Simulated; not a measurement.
# ZrGe2: the cost of one run

Computed with an electronic-structure code (DFT PBE, scalar-relativistic, plane waves, PAW, unless a step names another level, unless a step's input says otherwise).

4 further runs of the same task are left out: 1 that didn't finish, 3 set aside as unsound or not needed.

## (1) The system as given

It takes space group Cmcm (No. 63, orthorhombic). Conventional cell: a = 3.844 Å, b = 15.128 Å, c = 3.814 Å, α = 90.00°, β = 90.00°, γ = 90.00°. Zr (site symmetry m2m) has 10 Ge at 2.79 to 3.14 Å as nearest neighbours. Around Ge (site symmetry m2m) lie 4 Ge at 2.71 Å and 4 Zr at 2.91 to 2.92 Å. Ge (site symmetry m2m) is surrounded by 2 Ge at 2.63 Å and 4 Zr at 2.79 Å.

Coordinates:

```xyz
6
Lattice="1.9220 -7.5639 0.0000 1.9220 7.5639 0.0000 0.0000 0.0000 3.8142" Properties=species:S:1:pos:R:3 pbc="T T T"
Zr    1.9220    5.9813    2.8606
Zr    1.9220   -5.9813    0.9535
Ge    1.9220    3.7791    0.9535
Ge    1.9220   -3.7791    2.8606
Ge    1.9220    0.9033    2.8606
Ge    1.9220   -0.9033    0.9535
```

It came out lowest among 26 distinct ends of the trial cells. At a tolerance of 0.05 Å it has space group Cmcm (No. 63).

## (2) Relaxing to 0.001 eV/Å, on the response runs' mesh and smearing

input.yaml

```yaml
crystal:
  lattice:
    - [1.9220335585, -7.5638619486, 0.0]
    - [1.9220335585, 7.5638619486, 0.0]
    - [0.0, 0.0, 3.8141676423]
  atoms:
    - { symbol: Zr, position: [0.1046126658, 0.8953873342, 0.75] }
    - { symbol: Zr, position: [0.8953873342, 0.1046126658, 0.25] }
    - { symbol: Ge, position: [0.250186951, 0.749813049, 0.25] }
    - { symbol: Ge, position: [0.749813049, 0.250186951, 0.75] }
    - { symbol: Ge, position: [0.4402897508, 0.5597102492, 0.75] }
    - { symbol: Ge, position: [0.5597102492, 0.4402897508, 0.25] }
basis:
  ecutwfc: 420
kpoints:
  mp_grid: { grid: [8, 8, 8] }
hamiltonian:
  xc: pbe
scf:
  occupations: { method: gaussian, width: 0.1 }
output:
  forces: true
  stress: true
  eigenvalues: true
  write_density: true
  write_potential: true
  elf: true
  volumetric_format: npy
relax:
  adjacent_minimum: "off"
  f_tol: 0.001
  max_steps: 60
  cell: { stress_tol: 0.01 }
```

The run is started by

```sh
$ dft run input.yaml --threads 3 --pin off --max-ram 7680MiB --backend cpu --events-out ev --progress --plain --runs-dir out
```

Q: Estimate wall time and peak memory on 3 threads of Intel Xeon at 2.50GHz (Skylake/Cascade Lake), shared host.

About 85 s, with a peak of 0.77 GiB.
